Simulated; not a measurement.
# BeH2: vibrational free energy, entropy and heat capacity

Theory: DFT PBE, scalar-relativistic, plane waves, PAW. Cutoff 420 eV, 6×6×6 k-points (Γ-centred), fixed occupations. No spin polarisation. Phonons by linear response, acoustic sum rule imposed.

Relaxed structure:
```cif
data_structure
_symmetry_space_group_name_H-M 'P 1'
_symmetry_Int_Tables_number 1
_cell_length_a 4.9185
_cell_length_b 4.9185
_cell_length_c 4.0482
_cell_angle_alpha 90.000
_cell_angle_beta 90.000
_cell_angle_gamma 94.355
_cell_volume 97.65
loop_
_atom_site_label
_atom_site_type_symbol
_atom_site_fract_x
_atom_site_fract_y
_atom_site_fract_z
_atom_site_occupancy
Be1 Be 0.85305 0.53504 0.63380 1
Be2 Be 0.14695 0.46496 0.13380 1
Be3 Be 0.53504 0.85305 0.36620 1
Be4 Be 0.46496 0.14695 0.86620 1
H1 H 0.97735 0.36531 0.40221 1
H2 H 0.02265 0.63469 0.90221 1
H3 H 0.79438 0.79438 0.50000 1
H4 H 0.61008 0.38992 0.75000 1
H5 H 0.38992 0.61008 0.25000 1
H6 H 0.20562 0.20562 0.00000 1
H7 H 0.63469 0.02265 0.09779 1
H8 H 0.36531 0.97735 0.59779 1
```

The structure comes from a generated guess, relaxed at this level; another structure or a mixture of phases may lie lower. The q mesh is coarse, so values between its points are rough.

Force constants from linear response on a 2×2×2 q mesh, interpolated to a fine mesh.

Phonon density of states, in bins of 50 cm⁻¹:
| bin centre (cm⁻¹) | share of modes (%) |
| --- | --- |
| 25 | 0.1 |
| 75 | 0.9 |
| 125 | 2.9 |
| 175 | 3.6 |
| 225 | 5.0 |
| 275 | 3.9 |
| 325 | 4.5 |
| 375 | 5.3 |
| 425 | 4.8 |
| 475 | 4.9 |
| 525 | 3.0 |
| 575 | 2.6 |
| 625 | 3.2 |
| 675 | 3.9 |
| 725 | 1.8 |
| 775 | 5.0 |
| 825 | 3.0 |
| 875 | 2.8 |
| 925 | 0.0 |
| 975 | 0.0 |
| 1025 | 0.0 |
| 1075 | 0.0 |
| 1125 | 0.0 |
| 1175 | 7.0 |
| 1225 | 4.6 |
| 1275 | 3.7 |
| 1325 | 1.3 |
| 1375 | 0.0 |
| 1425 | 0.0 |
| 1475 | 0.0 |
| 1525 | 0.0 |
| 1575 | 0.0 |
| 1625 | 0.0 |
| 1675 | 0.0 |
| 1725 | 0.0 |
| 1775 | 0.0 |
| 1825 | 0.0 |
| 1875 | 0.1 |
| 1925 | 5.4 |
| 1975 | 4.3 |
| 2025 | 6.8 |
| 2075 | 0.1 |
| 2125 | 2.5 |
| 2175 | 2.7 |
| 2225 | 0.4 |

Question: How much zero-point energy does an atom carry?

Answer: 175.1 meV.

Question: How large are the vibrational entropy and heat capacity at 300 K?

Answer: S = 0.99 k_B and C_V = 1.26 k_B per atom, 42 % of the Dulong–Petit value.

Question: Tabulate them against temperature.

Answer:
```tsv
T (K)	F_vib (meV/atom)	S (k_B/atom)	C_V (k_B/atom)
100	174.7	0.16	0.34
200	171.6	0.56	0.86
300	164.9	0.99	1.26
400	154.6	1.40	1.57
500	140.9	1.77	1.81
600	124.1	2.12	2.00
700	104.4	2.44	2.16
800	82.0	2.74	2.29
900	57.2	3.02	2.40
1000	30.1	3.27	2.48
```

Run time: the PBE phonon run behind this took 17 min of wall time on one thread of Arm Neoverse V1, with a peak memory of 1 GiB. Launch command: `dft run input.yaml --threads 1 --pin off --max-ram 2560MiB --backend cpu --events-out ev --progress --plain --runs-dir out`. The host was shared with other jobs. The program was a development build.
